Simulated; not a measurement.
## KH (honeycomb monolayer) from LDA to hybrids

All numbers come from a PAW code. Spin-unpolarised throughout. Whether this structure exists isn't addressed.

Structure: KH (honeycomb monolayer), at its r2SCAN minimum. The sheet's in-plane cell has a = 4.477 Å, b = 4.477 Å (γ = 120.0°), and its outermost atoms lie 0.00 Å apart along the normal. K has 3 H at 2.59 Å; H has 3 K at 2.59 Å.

```yaml
crystal:
  lattice:
    - [4.47744, 0.00000, 0.00000]
    - [-2.23872, 3.87757, 0.00000]
    - [0.00000, 0.00000, 24.60000]
  atoms:
    - { symbol: K, position: [0.33333, 0.66667, 0.33333] }
    - { symbol: H, position: [0.66667, 0.33333, 0.33333] }
```
Periodic in the plane only; c spans the vacuum.

Relaxed lattice by functional, symmetry kept:

| functional | k mesh | a (Å) | thickness (Å) |
| --- | --- | --- | --- |
| PBE | 12×12×1 | 4.457 | 0.00 |
| r2SCAN | 6×6×1 | 4.477 | 0.00 |
| PBEsol | 6×6×1 | 4.415 | 0.00 |
| LDA | 6×6×1 | 4.325 | 0.00 |
| HSE06 | 6×6×1 | 4.473 | 0.00 |

Gaps on the r2SCAN cell, each the least over its mesh and the special points:

| level | k mesh | gap (eV) | kind | edges | least direct gap (eV) |
| --- | --- | --- | --- | --- | --- |
| LDA | 6×6×1 | 3.05 | indirect | K → Γ | 3.81 |
| PBE | 6×6×1 | 3.00 | indirect | K → Γ | 3.99 |
| r2SCAN | 6×6×1 | 3.57 | indirect | K → Γ | 4.52 |
| HSE06 | 6×6×1 | 3.78 | indirect | K → Γ | 4.81 |
| PBE0 | 6×6×1 | 4.43 | indirect | K → Γ | 5.48 |

PBE: smearing of 0.02 eV; the others have fixed occupations.
Wave cutoffs: 420 eV, 500 eV (r2SCAN). Set aside, since their points miss a band edge that the other levels read or their mesh is too coarse: LC-ωPBE, Hartree-Fock.

HSE06 gives an indirect gap of 3.78 eV, from K to Γ; the least direct gap is 4.81 eV at Γ.

r2SCAN covers 72 % of the step from PBE to HSE06. Among these functionals the gap stays indirect.

The meshes of the hybrids are coarse, so their gaps aren't converged to the digits shown.

Timing: 10 timed runs behind this (inputs of 2 atoms) took 2 to 54 s of wall time each (median 8.5 s), on 2 threads of AMD EPYC 7R13 (Zen 3), plus one NVIDIA H100 GPU for 7 of the runs. Among them: LDA single point, 2 s on 2 threads; r2SCAN single point, 5.9 s on 2 threads; PBEsol relaxation, 8 s on one NVIDIA H100 GPU, with 2 threads; LDA relaxation, 9.1 s on one NVIDIA H100 GPU, with 2 threads; PBE0 single point, 26 s on one NVIDIA H100 GPU, with 2 threads; HSE06 relaxation, 54 s on one NVIDIA H100 GPU, with 2 threads. Each time covers all that its run computed. The hosts were shared with other jobs. The program was a development build.
